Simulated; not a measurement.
Level of theory: DFT PBE, scalar-relativistic, plane waves, PAW. Settings: cutoff 420 eV, Γ-centred meshes spaced at most about 0.3 Å⁻¹, and about 0.25 Å⁻¹ or finer for metals (2π included), Gaussian smearing. No spin polarisation.

Temperature and zero-point effects are left out.

Two relaxed structures of Si3Sb2Te:

A.

```
Si Sb Te
1.0
     4.05877    0.00000    0.00000
    -2.02939    3.51500    0.00000
     0.00000    0.00000   11.94035
Si Sb Te
3 2 1
Direct
  0.33333 0.66667 0.13098
  0.33333 0.66667 0.32644
  0.00000 0.00000 0.59490
  0.00000 0.00000 0.03028
  0.66667 0.33333 0.42626
  0.33333 0.66667 0.71115
```

B.

```
Si Sb Te
1.0
     6.35835   -2.80951    0.00000
     6.35835    2.80951    0.00000
    -1.06225    0.00000    3.97449
Si Sb Te
3 2 1
Direct
  0.41239 0.41239 0.81959
  0.06940 0.06940 0.48005
  0.74120 0.74120 0.14997
  0.92403 0.92403 0.88891
  0.59393 0.59393 0.55498
  0.25943 0.25943 0.23150
```

Question: Which is lower in energy, and by how much?

Answer: A is lower, by 118 meV/atom. A has space group P3m1 (No. 156), 28.4 Å³/atom and no gap on its mesh; B has space group Cm (No. 8), 23.7 Å³/atom and no gap. Counting all near atoms (for each partner element, those within 1.25 times its shortest distance or 1.15 times the sum of covalent radii, where it is the nearest in units of that sum or under 1.3; a plus sign parts groups by distance over the sum of covalent radii; a slash parts the counts of unlike sites), A has Si 4/6, Sb 3/3+3, Te 3 and B has Si 5+1, Sb 5/5+1, Te 5. A holds Si–Si pairs (shortest 2.33 Å); in B the shortest Si–Si distance is 3.91 Å. Even the lower one lies +0.14 eV/atom against the reference forms of the elements (uncorrected), so neither is stable at this level. Both come from invented guesses.

Weakly bound directions are ill-defined at this level, which has no dispersion term (P3m1), and this can change margins and order among such cells. These runs have no spin–orbit coupling, which can matter for Sb and Te. Cells relaxed within their symmetry can be saddle points.
